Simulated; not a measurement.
**Gd$_{2}$SO$_{2}$ under several functionals and dispersion corrections (calculated)**

Starting cell:

```xyz
5
Lattice="3.8559 0.0000 0.0000 -1.9280 3.3393 0.0000 0.0000 0.0000 6.6579" Properties=species:S:1:pos:R:3 pbc="T T T"
Gd    0.0000    2.2262    1.8662
Gd    1.9280    1.1131    4.7916
O     0.0000    2.2262    4.1941
O     1.9280    1.1131    2.4638
S     0.0000    0.0000    0.0000
```

Plane waves and PAW, scalar-relativistic (no spin–orbit coupling), 8×8×4 k-mesh. Spin-polarised, started with antiparallel moments of up to 7.5 μB. In the setting of the table the starting cell (space group P-3m1) has 3.856 × 3.856 × 6.658 Å, angles 90.0 / 90.0 / 120.0°. Each functional was followed to zero pressure with shape and atoms relaxed, then fitted over four more volumes within ±4 % of it.

Task: What cell, stiffness and gap does each give?

Result: 
```
                 functional  V0 (Å³/atom)                                                  cell  B0 (GPa)  B′ from the pressures  gap on the mesh  largest moment in an atom's sphere (μB)  cutoff (eV)
       BLYP +U (Gd: 6.0 eV)         18.15  3.924 × 3.924 × 6.805 Å, angles 90.0 / 90.0 / 120.0°       105                    4.4          3.08 eV                       6.87, antiparallel          420
revPBE + D4 +U (Gd: 6.0 eV)         17.03  3.847 × 3.847 × 6.645 Å, angles 90.0 / 90.0 / 120.0°       116                    4.2          3.22 eV                       6.86, antiparallel          420
     r2SCAN +U (Gd: 4.0 eV)         17.24  3.859 × 3.859 × 6.679 Å, angles 90.0 / 90.0 / 120.0°       121                    4.3          3.45 eV                       6.89, antiparallel          500
```

The volumes span 6.6 %, from revPBE + D4 +U (Gd: 6.0 eV) to BLYP +U (Gd: 6.0 eV). The stiffness doesn't follow the volume steadily: stiffest r2SCAN +U (Gd: 4.0 eV) (121 GPa at 17.24 Å³/atom), softest BLYP +U (Gd: 6.0 eV) (105 GPa at 18.15 Å³/atom), yet r2SCAN +U (Gd: 4.0 eV) is stiffer than revPBE + D4 +U (Gd: 6.0 eV) in a larger cell (121 against 116 GPa).

Caveats: gaps at these levels are rough, and mostly too small; not tested for a lower state; one pattern of opposed moments was run, and the real order may differ; state of the open shells carried from another run; the cell was built on a prototype listed for this compound, which may not be its ambient form.

Points behind the fit for r2SCAN +U (Gd: 4.0 eV):

```json
{"V (Å³/atom)": "16.535", "E − Emin (meV/atom)": "11.87", "P (GPa)": "5.57"}
{"V (Å³/atom)": "16.879", "E − Emin (meV/atom)": "3.02", "P (GPa)": "2.72"}
{"V (Å³/atom)": "17.224", "E − Emin (meV/atom)": "0.00", "P (GPa)": "0.14"}
{"V (Å³/atom)": "17.568", "E − Emin (meV/atom)": "2.24", "P (GPa)": "-2.18"}
{"V (Å³/atom)": "17.913", "E − Emin (meV/atom)": "9.19", "P (GPa)": "-4.25"}
```

All three calculations describe Gd₂SO₂ as an insulator with a large local moment on Gd, close to the spin-only value of a half-filled 4f shell. This fits trivalent Gd beside closed-shell oxide and sulfide ions. The 4f electrons are compact and take little part in bonding, so the moment barely changes while the cell and gap do.

The larger BLYP cell is expanded by similar proportions in the plane and along the c axis. The difference is therefore not concentrated in the stacking direction, as it might be in a van der Waals solid. Ionic Gd–S attraction ties the oxide slabs to the sulfide layers, in keeping with the sizeable bulk moduli.

The gap does not follow volume either: r2SCAN gives the widest at an intermediate volume, possibly because its exchange treatment, the different U and the cell size all act together. The edges are probably anion p states, mainly sulfur, below and Gd 5d states above. The bulk modulus averages over directions, so it cannot show whether the slab–sulfide contact is the softer part.

Timing: 21 of the runs behind this (inputs of 5 atoms) took 2.1 to 79 s of wall time each (median 26 s), on 8 threads of Arm Neoverse V1. For example: PBE+U single point (2 runs), 2.1 to 3.9 s each; PBE+U fixed-volume relaxation, 25 s; BLYP+U fixed-volume relaxation (6 runs), 17 to 31 s each; r2SCAN+U fixed-volume relaxation (6 runs), 44 to 79 s each. Launch command: `dft run input.yaml --threads 8 --pin off --max-ram 12288MiB --backend cpu --events-out ev --progress --plain --runs-dir out`. The times give a sense of scale, and aren't a controlled comparison. The hosts were shared, and the program was a development build.
